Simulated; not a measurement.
# Electric field gradients in BeS

```yaml
crystal:
  lattice:
    - [3.43903, 0.00000, 0.00000]
    - [-1.71952, 2.97829, 0.00000]
    - [0.00000, 0.00000, 5.66711]
  atoms:
    - { symbol: Be, position: [0.33333, 0.66667, 0.00093] }
    - { symbol: Be, position: [0.66667, 0.33333, 0.50093] }
    - { symbol: S, position: [0.33333, 0.66667, 0.37507] }
    - { symbol: S, position: [0.66667, 0.33333, 0.87507] }
```

Atoms are numbered in the order listed.

The structure comes from a relaxation in the same program, started in the wurtzite type, and has space group P6_3mc. Whether it is a known phase or the ground state wasn't checked.

Methods: DFT, PBE, all-electron PAW with datasets made for the crystal, scalar-relativistic; DFT, PBE, PAW with the program's default frozen-core files, scalar-relativistic.

For the crystal-made all-electron datasets (AE datasets): a Γ-centred 13×13×7 k mesh, Fermi–Dirac smearing of 0.08 eV, cutoff 260 eV (chosen by the program for this cell), no spin polarisation. PAW takes a cutoff of 420 eV at this cell. The runs share mesh, smearing and spin set-up.

Vzz is the principal value of largest size of the traceless field-gradient tensor, in 10²¹ V/m², and η = (Vxx − Vyy)/Vzz with |Vzz| ≥ |Vyy| ≥ |Vxx|.

| site | site symmetry | Vzz (η), AE datasets | Vzz (η), PAW |
| --- | --- | --- | --- |
| Be1 | 3m. | 0.01 (η = 0.00) | 0.01 (η = 0.00) |
| S3 | 3m. | 0.43 (η = 0.00) | 0.43 (η = 0.00) |

Of two timed runs behind this (inputs of 4 atoms), the shorter needed 19 s of wall time and the longer 39 s, on one thread (processor not recorded). The program was a development build.
